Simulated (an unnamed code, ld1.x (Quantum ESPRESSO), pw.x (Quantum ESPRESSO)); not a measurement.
# Equation-of-state test of one TM potential (tungsten (W))

* Element: tungsten
* Generator: ld1.x (Quantum ESPRESSO) 7.5
* Type: norm-conserving Troullier–Martins (Kleinman–Bylander form)
* Functional: PBE
* Relativity: scalar-relativistic
* Frozen core: [Xe] 4f14
* Valence charge: 6
* Reference configuration: 5d4 6s0 6p0 (charge +2)
* Partial waves: 6s (bound, empty): rc 2.35 bohr; 5d (bound): rc 2.30 bohr; 6p (bound, empty): rc 2.40 bohr
* Local potential: the p channel
* Core correction: Bessel-smoothed model core inside 2.05 bohr

Atomic tests: cutoffs needed: 30 Ry and 35 Ry (the cutoffs (Ry, on a coarse ladder) from which the occupation-weighted sum of valence levels, in a spherical-Bessel basis at the reference potential, stays within 10 and 1 mRy of its value at 400 Ry); ghost test: ghost state, extra bound levels that the all-electron valence spectrum of the same l lacks: s at -82.6 eV; a true bound ghost makes a file unfit for plane-wave use (spherical-Bessel basis up to 400 Ry, 20 bohr box); largest excitation error: -179 meV (all-electron minus pseudo) for 5d3 6s0 6p0, out of 7 test configurations.

Crystal test: fcc W in pw.x 7.5, no spin, 14³ k-points, Fermi–Dirac smearing 0.01 Ry, cutoffs 50/200 Ry. The reference is all-electron LAPW (unnamed code) with the same functional, mesh and smearing; V0 and B0 come from Birch–Murnaghan fits to the pressures at five volumes. Errors are pseudo minus all-electron; Δ is the rms difference of the E(V) curves that follow from these fits, minima aligned, over ±6 % about the mean V0. Mesh and smearing are coarse, so the numbers serve the comparison and aren't converged zero-temperature values; the lattice is a test structure that the element need not adopt.

```json
{"V (Å³/atom)": "15.654", "P all-electron (GPa)": "15.90", "P pseudo (GPa)": "116.99"}
{"V (Å³/atom)": "16.066", "P all-electron (GPa)": "7.42", "P pseudo (GPa)": "104.85"}
{"V (Å³/atom)": "16.478", "P all-electron (GPa)": "-0.06", "P pseudo (GPa)": "93.82"}
{"V (Å³/atom)": "16.890", "P all-electron (GPa)": "-6.66", "P pseudo (GPa)": "83.79"}
{"V (Å³/atom)": "17.302", "P all-electron (GPa)": "-12.47", "P pseudo (GPa)": "74.67"}
```

All-electron: a0 = 4.039 Å (V0 = 16.47 Å³/atom), B0 = 280.9 GPa.

Pseudopotential: mean pressure error (GPa): +94.00. The pressure does not cross zero within the volumes sampled, so no fit is given. This is a poor potential for the solid. Note: ghost state, extra bound levels that the all-electron valence spectrum of the same l lacks: s at -82.6 eV. A true bound ghost makes a file unfit for plane-wave use. The logarithmic derivative shows an extra or strongly shifted pseudo pole above the reference energy (p near 0.52 Ry).

**Question.** At the middle volume, how do free energy and pressure move when the wave cutoff is lowered (ecutrho kept at four times it)?

**Answer.**

| cutoff (Ry) | shift of F (meV/atom) | shift of P (GPa) |
| --- | --- | --- |
| 22 | +240.2 | -4.18 |
| 30 | +99.6 | +2.58 |
| 40 | +44.5 | +2.92 |

The run at the middle volume (104 k-points, 9 iterations) took about 7.5 s on one core of a shared host (AMD EPYC 7R43 64-Core Processor, 256 threads, 1004 GiB, load 119).
